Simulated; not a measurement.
ZrS₂ built on the 3R-MoS2 prototype, relaxed with r2SCAN+rVV10: 7 runs, each a construction of maximally localised Wannier functions. The symmetry is R3m (No. 160, trigonal); a = 3.565 Å, c = 18.518 Å in the conventional setting, 22.64 Å³ an atom. Around Zr lie 6 S at 2.58–2.59 Å; around S lie 3 Zr at 2.59 Å; around S lie 3 Zr at 2.58 Å. Simulation only: spin-unpolarised, and no claim that this is the phase found in nature.

```
Zr S
1.0
     1.78238    1.02906    6.17279
    -1.78238    1.02906    6.17279
     0.00000   -2.05812    6.17279
Zr S
1 2
Direct
  0.99988 0.99988 0.99988
  0.41789 0.41789 0.41789
  0.24889 0.24889 0.24889
```

Windows count from the top of the filled bands; a dash means that no such window was set (without an outer window there is no disentanglement).

```
functional  SCF mesh  trial orbitals  functions   mesh  window (eV)  frozen (eV)  Ω total (Å²)  Ω invariant (Å²)  largest spread (Å²)  least projectability  interpolation miss of the model's filled bands (eV, to the nearest computed level)
       PBE     6×6×6        S s, S p          8  6×6×6            –            –         14.09             12.15                 1.82                  0.68                                                                               0.014
       PBE     6×6×6        S s, S p          8  4×4×4            –            –         13.20             11.26                 1.70                  0.68                                                                               0.108
       PBE     6×6×6        S s, S p          8  8×8×8            –            –         14.46             12.52                 1.86                  0.68                                                                               0.006
       PBE     6×6×6             S p          6  6×6×6            –            –         14.50             13.90                 2.42                  0.68                                                                               0.019
       PBE     6×6×6       Zr d, S p         11  6×6×6            –            –         21.71             20.22                 2.39                  0.51                                                                               0.009
    r2SCAN     6×6×6        S s, S p          8  6×6×6            –            –         13.61             11.73                 1.75                  0.69                                                                               0.013
    r2SCAN     6×6×6             S p          6  6×6×6            –            –         14.04             13.50                 2.35                  0.69                                                                               0.018
```

For S s, S p with PBE the spread goes 13.20 Å² (4×4×4), 14.09 Å² (6×6×6), 14.46 Å² (8×8×8).

Time and hardware: 7 timed runs behind this (inputs of 3 atoms) needed 4.9 to 12 s of wall time each (median 7.9 s), on 4 threads of Arm Neoverse N1. Launch command: `dft run input.yaml --threads 4 --pin off --max-ram 3686MiB --backend cpu --events-out ev --progress --plain --runs-dir out`. The hosts were shared, and the program was a development build.
